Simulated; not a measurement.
Method: DFT PBE, scalar-relativistic, plane waves, PAW. Settings: cutoff 420 eV, Γ-centred meshes spaced at most about 0.3 Å⁻¹, and about 0.25 Å⁻¹ or finer for metals (2π included), Gaussian smearing. No spin polarisation.

All energies are static (0 K, no zero-point motion).

Question: Order these relaxed structures of Zr2BiN2 by energy, lowest first, with the energy over the lowest of them.
A.

```
CELL_PARAMETERS angstrom
4.39941 0.00000 0.00000
0.00000 4.39941 0.00000
0.00000 0.00000 4.55330
ATOMIC_POSITIONS crystal
Zr 0.50000 0.00000 0.50000
Zr 0.00000 0.50000 0.50000
Bi 0.00000 0.00000 0.00000
N 0.50000 0.50000 0.65704
N 0.50000 0.50000 0.34296
```

B.

```
CELL_PARAMETERS angstrom
5.16000 0.00000 0.00000
0.00000 5.16000 0.00000
0.00000 0.00000 6.62280
ATOMIC_POSITIONS crystal
Zr 0.25585 0.50000 0.00000
Zr 0.74414 0.50000 0.00000
Zr 0.50000 0.25585 0.50000
Zr 0.50000 0.74414 0.50000
Bi 0.00000 0.00000 0.75000
Bi 0.00000 0.00000 0.25000
N 0.50000 0.12303 0.00000
N 0.50000 0.87697 0.00000
N 0.87697 0.50000 0.50000
N 0.12303 0.50000 0.50000
```

Answer: A (0 meV/atom), B (445 meV/atom). Forms: A P4/mmm; B P4_2/mmc. Counting N atoms around Bi and Zr (those within 1.25 times the shortest such distance or 1.15 times the sum of covalent radii; a plus sign parts nearer from farther groups; the shortest distance is added where it is long for a bond): A has Zr 4, Bi 8+8 from 3.5 Å; B has Zr 2, Bi 8 from 3.1 Å. A and B both hold N–N pairs. Both come from invented guesses.

These runs have no spin–orbit coupling, which can matter for Bi. A magnetic state wasn't ruled out in cells without spin, among them P4/mmm. Cells relaxed within their symmetry can be saddle points. Some structure types and database cells were kept out of the candidates from the start, so a known form may be missing.
